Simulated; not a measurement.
An input:

```yaml
crystal:
  lattice:
    - [0.0, 2.6719643024, 2.6719643024]
    - [2.6719643024, 0.0, 2.6719643024]
    - [2.6719643024, 2.6719643024, 0.0]
  atoms:
    - { symbol: Ni, position: [0.125, 0.125, 0.125], spin: 0.849 }
    - { symbol: Ni, position: [0.875, 0.875, 0.875], spin: 0.849 }
hamiltonian:
  xc: revpbe
  pseudopotentials:
    kind: paw
    paw:
      Ni: "pseudopotentials/Ni.paw"
basis:
  ecutwfc: 420
  fft_grid_basis: typed
kpoints:
  mp_grid: { grid: [12, 12, 12], shift: [0, 0, 0] }
magnetization:
  spin_polarized: true
scf:
  occupations: { method: fermi_dirac, width: 0.05 }
  lower_state_search: "off"
output:
  stress: true
```

Terminal output

```
Engine: dft, aarch64-unknown-linux-gnu
Pseudopotentials: kind: paw
Pseudopotential: Ni, paw, valence charge 18, recommended cutoff 420 eV (normal) 
Functional definition: revPBE
  parameter kappa = 1.245
  parameter beta = 0.06672455060314922
  exchange = pbe_x(kappa = kappa, mu = beta*pi^2/3)
  correlation = pbe_c(beta = beta)
Crystal: 2 atoms, lattice volume = 38.152 Å³
Basis set: ecut = 420 eV, 725 PW (Γ)
Bands: 23, of which v1, the nominal top of the filled ones, is band 18 counted from 1 (17 counted from 0)
Symmetry: 48 space group operations
Space group: Fd-3m (ITA 227), of the structure as read, at distance tolerance 3.4e-5 Å
Magnetic group: BNS 227.128 (UNI 1630), of the structure as read, at distance tolerance 3.4e-5 Å
k-points: 72 of 1728
Non-local potential: Ni, projectors of the file, l = 0: 3, l = 1: 2, l = 2: 3, l = 3: 1
PAW form: soft (Blöchl's): semilocal exchange-correlation on the pseudo side does not see the compensation charge
PAW frozen core: Ni, regenerated for the run's functional, and the local potential with it (the file was generated under x = pbe(κ = 0.804, μ = 0.2195149727645171), c = pbe(β = 0.06672455060314922))
PAW one-centre angular grid: Ni, 590 points (default); XC on 64 Gauss nodes
Initial density: superposition of atomic densities (chi_scale 0.1, normalization cell)
Starting moments: Σ|m| = 1.698 μB on 2 of 2 sites
Initial wavefunctions: pseudopotential atomic-orbital guess
Functional: x = revpbe(κ = 1.245, μ = 0.2195149727645171), c = pbe(β = 0.06672455060314922)
SCF iter   1: F=—  HF=-11684.984922 eV  |F-HF|=—  |Δ(HF+E_count)|=         —  Δρ=8.69e-2 (↑6.51e-2 ↓8.69e-2)  dr2=6.16e0  dr2_m=5.80e-2  M=1.235 μB ∫|m|=1.274 μB  β_m=0.30  ethr=3.10e-3  ⟨swp⟩=5.1  Hψ=12917  notcnv=0
spin=Collinear: Kerker preconditioning applied to the charge; magnetization (m = ρ↑ − ρ↓) channel mixes plain (no charge-response kernel on spin).
SCF iter   2: F=—  HF=-11684.329226 eV  |F-HF|=—  |Δ(HF+E_count)|=   6.56e-1  Δρ=1.92e-2 (↑1.40e-2 ↓1.92e-2)  dr2=2.49e-1  dr2_m=4.21e-2  M=1.528 μB ∫|m|=1.604 μB  β_m=1.00  ethr=3.10e-3  ⟨swp⟩=3.0  Hψ=7095  notcnv=0  defer=14
SCF iter   3: F=—  HF=-11684.252721 eV  |F-HF|=—  |Δ(HF+E_count)|=   7.65e-2  Δρ=1.34e-2 (↑1.34e-2 ↓1.17e-2)  dr2=3.32e-1  dr2_m=1.12e-3  M=1.490 μB ∫|m|=1.641 μB  β_m=1.00  ethr=6.93e-4  ⟨swp⟩=2.5  Hψ=6098  notcnv=0  defer=14
SCF iter   4: F=—  HF=-11684.142131 eV  |F-HF|=—  |Δ(HF+E_count)|=   1.11e-1  Δρ=1.86e-2 (↑5.10e-3 ↓1.86e-2)  dr2=1.11e-1  dr2_m=2.02e-2  M=1.591 μB ∫|m|=1.777 μB  β_m=1.00  ethr=6.93e-4  ⟨swp⟩=3.0  Hψ=5912  notcnv=0  defer=14
SCF iter   5: F=—  HF=-11684.156527 eV  |F-HF|=—  |Δ(HF+E_count)|=   1.44e-2  Δρ=1.10e-2 (↑7.52e-3 ↓1.10e-2)  dr2=7.58e-2  dr2_m=1.20e-3  M=1.608 μB ∫|m|=1.812 μB  β_m=1.00  ethr=3.09e-4  ⟨swp⟩=1.9  Hψ=4577  notcnv=0  defer=13
SCF iter   6: F=—  HF=-11684.161278 eV  |F-HF|=—  |Δ(HF+E_count)|=   4.75e-3  Δρ=4.85e-3 (↑3.91e-3 ↓4.85e-3)  dr2=1.42e-2  dr2_m=1.17e-4  M=1.589 μB ∫|m|=1.804 μB  β_m=0.30  ethr=2.10e-4  ⟨swp⟩=2.9  Hψ=5660  notcnv=0  defer=13
Mixer restart at iter 6: flushing history
spin-set hold released at iteration 6 (site moments contracting): the magnetisation degrees of freedom join the quasi-Newton model from the next iteration; the mixer history was flushed
SCF iter   7: F=—  HF=-11684.174125 eV  |F-HF|=—  |Δ(HF+E_count)|=   1.28e-2  Δρ=2.54e-3 (↑2.54e-3 ↓1.55e-3)  dr2=3.22e-3  dr2_m=1.55e-4  M=1.601 μB ∫|m|=1.821 μB  β_m=0.59  ethr=3.95e-5  ⟨swp⟩=2.8  Hψ=5354  notcnv=0  defer=12
SCF iter   8: F=—  HF=-11684.189721 eV  |F-HF|=—  |Δ(HF+E_count)|=   1.56e-2  Δρ=5.06e-3 (↑5.06e-3 ↓4.44e-3)  dr2=2.10e-2  dr2_m=5.59e-5  M=1.601 μB ∫|m|=1.836 μB  β_m=0.51  ethr=8.95e-6  ⟨swp⟩=2.0  Hψ=6243  notcnv=0  defer=12
SCF iter   9: F=—  HF=-11684.186800 eV  |F-HF|=—  |Δ(HF+E_count)|=   2.92e-3  Δρ=2.21e-3 (↑1.07e-3 ↓2.21e-3)  dr2=2.88e-4  dr2_m=8.66e-4  M=1.628 μB ∫|m|=1.870 μB  β_m=0.76  ethr=8.95e-6  ⟨swp⟩=2.0  Hψ=6806  notcnv=0  defer=10
SCF iter  10: F=—  HF=-11684.187505 eV  |F-HF|=—  |Δ(HF+E_count)|=   7.05e-4  Δρ=1.79e-3 (↑3.43e-4 ↓1.79e-3)  dr2=8.85e-4  dr2_m=2.05e-4  M=1.636 μB ∫|m|=1.882 μB  β_m=0.88  ethr=8.00e-7  ⟨swp⟩=2.0  Hψ=5989  notcnv=0  defer=8
SCF iter  11: F=—  HF=-11684.187421 eV  |F-HF|=—  |Δ(HF+E_count)|=   8.35e-5  Δρ=5.85e-5 (↑2.51e-5 ↓5.85e-5)  dr2=1.20e-6  dr2_m=2.95e-7  M=1.635 μB ∫|m|=1.886 μB  β_m=0.86  ethr=8.00e-7  ⟨swp⟩=2.5  Hψ=5392  notcnv=0  defer=8
SCF iter  12: F=—  HF=-11684.187421 eV  |F-HF|=—  |Δ(HF+E_count)|=   2.58e-7  Δρ=8.02e-5 (↑3.44e-5 ↓8.02e-5)  dr2=3.39e-6  dr2_m=2.32e-7  M=1.635 μB ∫|m|=1.885 μB  β_m=0.93  ethr=3.32e-9  ⟨swp⟩=2.0  Hψ=6034  notcnv=0  defer=7
SCF iter  13: F=—  HF=-11684.187421 eV  |F-HF|=—  |Δ(HF+E_count)|=   2.01e-7  Δρ=8.09e-6 (↑8.09e-6 ↓7.85e-6)  dr2=1.61e-7  dr2_m=4.40e-10  M=1.635 μB ∫|m|=1.885 μB  β_m=0.97  ethr=3.32e-9  ⟨swp⟩=2.0  Hψ=4716  notcnv=0  defer=7
SCF iter  14: F=-11684.187421 eV  HF=-11684.187421 eV  |F-HF|=2.13e-9  |Δ(HF+E_count)|=   1.43e-7  Δρ=4.08e-6 (↑9.02e-7 ↓4.08e-6)  dr2=5.69e-9  dr2_m=1.74e-9  M=1.635 μB ∫|m|=1.886 μB  ethr=2.78e-10  ⟨swp⟩=3.9  Hψ=9851  notcnv=0
SCF 1 converged in 14 iterations: F = -11684.187421 eV  dr2 = 5.69e-9
SCF converged after 14 iterations
Magnetization: 1.6351 μB (18.8176 up, 17.1824 down)
Absolute magnetization: 1.8870 μB (∫|ρ↑−ρ↓|, with the PAW one-centre terms)
Spin contamination: 0.0316 ħ² per cell (⟨S²⟩ above its minimum at these occupations)
Per-site moments (μB) at R_I (Å): [(0.8704599196829459, 0.9545204476019709), (0.8704599196829456, 0.9545204476019709)]
Free energy (F): -11684.187421 eV
Harris-Foulkes:  -11684.187421 eV  (|F-HF|=2.13e-9)
Internal energy: -11684.151275 eV  (E = F + TS)
E sigma→0 (E₀):  -11684.169348 eV
Entropy (-TS):   -0.036146 eV (-18.073 meV/atom)
Fermi energy:    8.581534 eV
--- Per-component energies (eV) ---
  E_band       = -904.549515
  E_kinetic    = 559.344673
  E_local      = -9294.858684  (includes V_loc(G=0)·N_el)
  E_nonlocal   = 1280.263152
  E_hartree    = 3913.028311
  E_xc         = -164.211208
  E_vxc        = -210.964859  (∫ρ·V_xc dr)
  E_paw        = -3274.743501  (= ΣΔE_a)
  E_vpaw       = -1064.382474  (= ΣTr[D̂ρ^β])
  E_aug_tail   = 0.000990  (compensation charges beyond the density's cutoff)
  E_ewald      = -4702.912044
  E_core_change = -0.062964  (= ΣΔE_core)
  E_smearing   = -0.036146  (= −TS)
  E_closure    = -0.000000  (closes the sum)
  Σ components = -11684.187421   (vs F -11684.187421, Δ=0.00e0)
--- Stress (GPa, compression-positive) ---
       -7.047298       0.000000       0.000000
       -0.000000      -7.047298      -0.000000
        0.000000      -0.000000      -7.047298
  P = ⅓ Tr σ = -7.0473 GPa (-70.473 kbar)
```

Cost: the revPBE equation of state behind this (2 atoms in its input) took 5 s (wall time) on 2 threads of Arm Neoverse V1. The host was shared, and the program was a development build.
